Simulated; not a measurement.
Computed with an electronic-structure code, DFT PBE, scalar-relativistic, plane waves, PAW. All cells share a 420 eV cutoff and Γ-centred k meshes spaced at most about 0.3 Å⁻¹ (about 0.25 or finer for metals, 2π included). No spin polarisation.

All energies are static (0 K, no zero-point motion).

Compare these two cells of B2SbP3, each relaxed at this level.

1. Space group P6/mmm (No. 191), hexagonal, a = 5.629 Å, c = 2.952 Å. B has 6 P at 2.20 Å, 2 B at 2.95 Å, 3 B at 3.25 Å and 3 Sb at 3.25 Å; around Sb lie 2 Sb at 2.95 Å, 12 P at 3.18 Å and 6 B at 3.25 Å; P is surrounded by 4 B at 2.20 Å, 6 P at 2.81–2.95 Å and 4 Sb at 3.18 Å.

2. Space group P6mm (No. 183), hexagonal, a = 4.366 Å, c = 5.584 Å. Around B lie 1 P at 1.96 Å, 3 B at 2.52 Å and 3 Sb at 2.61 Å; Sb has 6 B at 2.61 Å, 1 P at 2.68 Å and 1 P at 2.90 Å; P on a site of symmetry 3m is surrounded by 1 B at 1.96 Å and 6 P at 2.52–2.54 Å; around P on a site of symmetry 6mm lie 6 P at 2.54 Å, 1 Sb at 2.68 Å and 1 Sb at 2.90 Å.

**Question.** Which would you expect to be lower, and how large is the difference?

**Answer.** Cell 1 is lower, by 122 meV/atom. Cell 1 has space group P6/mmm (No. 191), 13.5 Å³/atom and no gap on its mesh; cell 2 has space group P6mm (No. 183), 15.4 Å³/atom and no gap. The shortest distance is 2.20 Å (B–P) in cell 1 and 1.96 Å (B–P) in cell 2. Cell 1 holds Sb–Sb chains (shortest 2.95 Å); in cell 2 the shortest Sb–Sb distance is 4.37 Å. The denser one is the lower, and pressure would at first widen the difference. Even the lower one lies +0.81 eV/atom against the reference forms of the elements (uncorrected), so neither is stable at this level. Both come from invented guesses. The lowest form computed isn't among them: it has space group P-3m1 (No. 164), 14.5 Å³/atom and lies 0.40 eV/atom below the best shown.

These runs have no spin–orbit coupling, which can matter for Sb. Cells relaxed within their symmetry can be saddle points. Some structure types and database cells were kept out of the candidates from the start, so a known form may be missing.
